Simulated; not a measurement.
**Structure relaxation of CaHg**

Level of theory: DFT PBE, scalar-relativistic, plane waves, PAW. Cutoff 420 eV, Γ-centred k mesh, Gaussian smearing, no spin polarisation in the final step.

CaHg was placed on the NaTl (B32) structure type (Fd-3m, No. 227), with Ca in place of Na, Hg in place of Tl, at a guessed volume.

```
CELL_PARAMETERS angstrom
0.00000 3.80144 3.80144
3.80144 0.00000 3.80144
3.80144 3.80144 0.00000
ATOMIC_POSITIONS crystal
Ca 0.50000 0.50000 0.50000
Ca 0.75000 0.75000 0.75000
Hg 0.00000 0.00000 0.00000
Hg 0.25000 0.25000 0.25000
```

Steps on the 10×10×10 mesh (4 atoms). 4 of 5 steps are shown, and the free energy counts from the last. Trial steps that were taken back and renewals of the plane-wave basis can be among the rows.

| step | ΔF (meV/atom) | V (Å³/atom) | P (GPa) |
| --- | --- | --- | --- |
| 1 | 16.7 | 27.47 | -2.23 |
| 2 | 1.4 | 25.95 | -0.82 |
| 3 | -0.3 | 25.13 | 0.23 |
| 5 | 0.0 | 25.29 | 0.01 |

A final relaxation ran on a 12×12×12 mesh. The relaxed crystal, Fd-3m (No. 227):

```
Ca Hg
1.0
     0.00000    3.69815    3.69815
     3.69815    0.00000    3.69815
     3.69815    3.69815    0.00000
Ca Hg
2 2
Direct
  0.00000 0.00000 0.00000
  0.25000 0.25000 0.25000
  0.50000 0.50000 0.50000
  0.75000 0.75000 0.75000
```

For CaHg, the volume per atom is 25.29 Å³. The density is 7.90 g/cm³, the energy over the elements is -0.34 eV/atom and the gap on the 12×12×12 mesh is 0 eV (a metal).

The zero of energy is the elements' standard structures at the same level; no fitted shifts are applied.

The final run used a 12×12×12 mesh on its 4-atom cell and 0.10 eV smearing. The k mesh leaves about 4 meV/atom of noise in metals. Spin–orbit coupling is left out.

Symmetry constrained the relaxation, so the result can be a saddle point.

Cost: 3 runs of about 0.81 core-minutes in all, on AMD EPYC 7R43 (Zen 3) (shared hosts).